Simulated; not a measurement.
S started on a N site next to H started in the widest void in β-Si3N4, 43 atoms, charge +1 (first site at 0.700, 0.670, 0.417 in fractions of the cell)

All numbers come from an electronic-structure code (PAW, plane waves, no spin–orbit coupling) at the single k point (¼, ¼, ¼) without its symmetry partners. The atoms were relaxed with PBEsol in a fixed cell; other functionals are single points on those atoms unless said otherwise. The valence top and gap of the host come from its small cell on a dense mesh, with the band extrema sought between the mesh points, lined up by the mean potential, PBEsol gap 4.19 eV, HSE06 gap 5.76 eV. The charge correction uses an assumed dielectric constant of 8.

Relaxed structure:

```xyz
43
Lattice="7.6247 0.0000 0.0000 -3.8124 6.6032 0.0000 0.0000 0.0000 8.7313" Properties=species:S:1:pos:R:3 pbc="T T T"
Si   -1.5520    5.0475    0.7102
Si   -1.6769    4.9667    3.6458
Si   -1.5524    5.0468    6.5791
Si    0.2623    2.6721    0.7310
Si    0.2377    2.6464    3.6468
Si    0.2603    2.6663    6.5567
Si    1.3647    5.4748    0.7217
Si    0.8391    5.7488    3.6467
Si    1.3633    5.4748    6.5689
Si    5.4330    1.5760    2.1687
Si    5.4280    1.5790    5.1174
Si    5.4349    1.5490    8.0079
Si    3.6492    3.8846    2.0326
Si    3.6452    3.8869    5.2538
Si    3.6081    3.9329    8.0079
Si    2.4681    1.1205    2.1722
Si    2.4661    1.1195    5.1157
Si    2.4615    1.1405    8.0082
N     0.0355    4.3839    0.7316
N    -0.0830    4.3422    3.6499
N     0.0356    4.3811    6.5550
N     3.8138    2.2083    2.1981
N     3.8102    2.2100    5.0898
N     3.8313    2.2156    8.0063
N     2.4220    0.1808    0.7244
N     2.5706    0.1144    3.6441
N     2.4172    0.1789    6.5622
N     6.2860    1.9941    0.7286
N     6.2684    1.9544    3.6440
N     6.2893    1.9815    6.5558
N     2.7725    4.4452    0.6891
N     2.7799    4.4618    6.5967
N     1.2283    6.4822    2.1306
N     1.2464    6.4825    5.1591
N     1.4005    6.4257    8.0122
N    -2.3897    4.5405    2.1378
N    -2.4006    4.5564    5.1517
N    -2.4150    4.5984    8.0103
N     1.0847    2.1829    2.2063
N     1.0688    2.1541    5.0848
N     1.0647    2.1667    8.0095
S     2.8825    4.9791    3.6442
H     7.5862    0.0118    1.8308
```

Chemical potentials μ are those of reference phases of the elements at zero temperature by the same functional (the usual solids, diamond for C, grey Sn, and the molecules H2, N2, O2, F2, Cl2, Br2 and S8).

```
functional  E(defect) − E(host) − Σ nμ + q·E_VBM (eV)  monopole (eV)  alignment (eV)  formation energy at E_F = VBM (eV)  moment (μB)            wall time, shared host
    PBEsol                                       3.95           0.33            0.19                                4.47          1.0  24 s on NVIDIA H100 (relaxation)
```

Q: Estimate the formation energy and moment that HSE06 gives on these atoms.

A: 3.96 eV at E_F = VBM (3.43 eV before the monopole term 0.33 eV and the alignment 0.20 eV), moment 1.0 μB.

HSE06 one-electron levels near the gap (the ten most localised at most), from the host's valence top, not corrected for the charge's images:

```csv
level (eV),spin,filling,atoms sharing it,element of the atom with most weight
0.00,up,1.00,4.5,H
4.36,down,0.00,2.6,H
5.80,up,0.00,15.5,spread
5.83,down,0.00,16.2,spread
```

All elements are taken at their own reference at once; growth conditions shift these energies, within the limits that competing phases set.

One k point and a cell of this size can leave errors of several tenths of an eV in such numbers.
